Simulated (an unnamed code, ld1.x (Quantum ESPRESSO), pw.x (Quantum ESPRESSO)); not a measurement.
# B: does the PAW potential hold in the solid?

boron (B), PAW, made with ld1.x (Quantum ESPRESSO) 7.5 (LDA (PW92), scalar-relativistic). Core [He], reference 2s2 2p1. Waves: 2s (bound): rcut 1.10, rcutus 1.45 bohr; 2s channel at 0.3 Ry: rcut 1.10, rcutus 1.45 bohr; 2p (bound): rcut 2.00, rcutus 2.40 bohr; 2p channel at 2.6 Ry: rcut 2.00, rcutus 2.40 bohr; 3d channel at 0.4 Ry: rcut 1.65, rcutus 1.95 bohr; 3d channel at 1.55 Ry: rcut 1.65, rcutus 1.95 bohr. Local part: all-electron potential smoothed inside 2.25 bohr (lloc = -1). Core correction: a·sin(br)/r model core inside 1.05 bohr. Augmentation charge: BESSEL, radius 0.90 bohr.

Atomic tests: cutoffs needed: 10 Ry and 15 Ry (the cutoffs (Ry, on a coarse ladder) from which the occupation-weighted sum of valence levels, in a spherical-Bessel basis at the reference potential, stays within 10 and 1 mRy of its value at 400 Ry); ghost test: no extra level below or beside the all-electron valence levels (s, p, d, f tested) (spherical-Bessel basis up to 400 Ry, 20 bohr box); configuration tests: test run stopped at test 1 of 9 (negative rho).

Crystal test: sc B in pw.x 7.5, no spin, 17³ k-points, Fermi–Dirac smearing 0.01 Ry, cutoffs 40/320 Ry. The lattice is a test structure that the element need not adopt, and mesh and smearing are coarse.

pw.x input:

```
&control
  calculation='scf', prefix='x', pseudo_dir='./', outdir='./tmp', tstress=.true., disk_io='none'
/
&system
  ibrav=0, nat=1, ntyp=1, ecutwfc=40, ecutrho=320, nbnd=8,
  occupations='smearing', smearing='fd', degauss=0.01
/
&electrons
  conv_thr=1e-09, mixing_beta=0.4, electron_maxstep=70
/
ATOMIC_SPECIES
B 1.0 B.UPF
CELL_PARAMETERS angstrom
  1.86807221 0.00000000 0.00000000
  0.00000000 1.86807221 0.00000000
  0.00000000 0.00000000 1.86807221
ATOMIC_POSITIONS crystal
B 0.0000 0.0000 0.0000
K_POINTS automatic
17 17 17 0 0 0
```

```bash
pw.x < B.scf.in > B.scf.out
```

**Question.** How does the run end?

**Answer.** It converges; the pressure is 4.84 GPa against -1.14 GPa from all-electron LAPW. The largest radius (2.40 bohr) exceeds half the bond length (1.77 bohr), so the spheres overlap, which is one possible source of error among others. This is a poor potential for the solid. Atomic configuration tests: test run stopped at test 1 of 9 (negative rho). The log shows:

```
     number of Kohn-Sham states=            8
     kinetic-energy cutoff     =      40.0000  Ry
     charge density cutoff     =     320.0000  Ry
     scf convergence threshold =      1.0E-09
     Exchange-correlation= SLA  PW   NOGX NOGC
     number of k points=   165  Fermi-Dirac smearing, width (Ry)=  0.0100
     iteration #  1     ecut=    40.00 Ry     beta= 0.40
     total energy              =     -10.87308108 Ry
     estimated scf accuracy    <       0.00562622 Ry
     iteration #  2     ecut=    40.00 Ry     beta= 0.40
     total energy              =     -10.87354542 Ry
     estimated scf accuracy    <       0.00219617 Ry
     iteration #  3     ecut=    40.00 Ry     beta= 0.40
     total energy              =     -10.87366044 Ry
     estimated scf accuracy    <       0.00001770 Ry
     iteration #  4     ecut=    40.00 Ry     beta= 0.40
     total energy              =     -10.87366465 Ry
     estimated scf accuracy    <       0.00001241 Ry
     iteration #  5     ecut=    40.00 Ry     beta= 0.40
     total energy              =     -10.87366473 Ry
     estimated scf accuracy    <       0.00000046 Ry
     iteration #  6     ecut=    40.00 Ry     beta= 0.40
     total energy              =     -10.87366476 Ry
     estimated scf accuracy    <       0.00000003 Ry
     iteration #  7     ecut=    40.00 Ry     beta= 0.40
     the Fermi energy is    10.4755 ev
!    total energy              =     -10.87366477 Ry
     estimated scf accuracy    <          1.3E-11 Ry
     smearing contrib. (-TS)   =      -0.00135224 Ry
     The total energy is F=E-TS. E is the sum of the following terms:
     one-electron contribution =       3.94220496 Ry
     hartree contribution      =       0.09158578 Ry
     xc contribution           =      -2.27085219 Ry
     ewald contribution        =      -7.23360608 Ry
     one-center paw contrib.   =      -5.40164499 Ry
     convergence has been achieved in   7 iterations
          total   stress  (Ry/bohr**3)                   (kbar)     P=       48.38
     Message from routine punch:
     Nothing written, as per user request (disk_io='none')
```

Timing: one of the runs behind this took 0.72 s on one thread of Arm Neoverse V1. The machine was shared, so the time is rough.
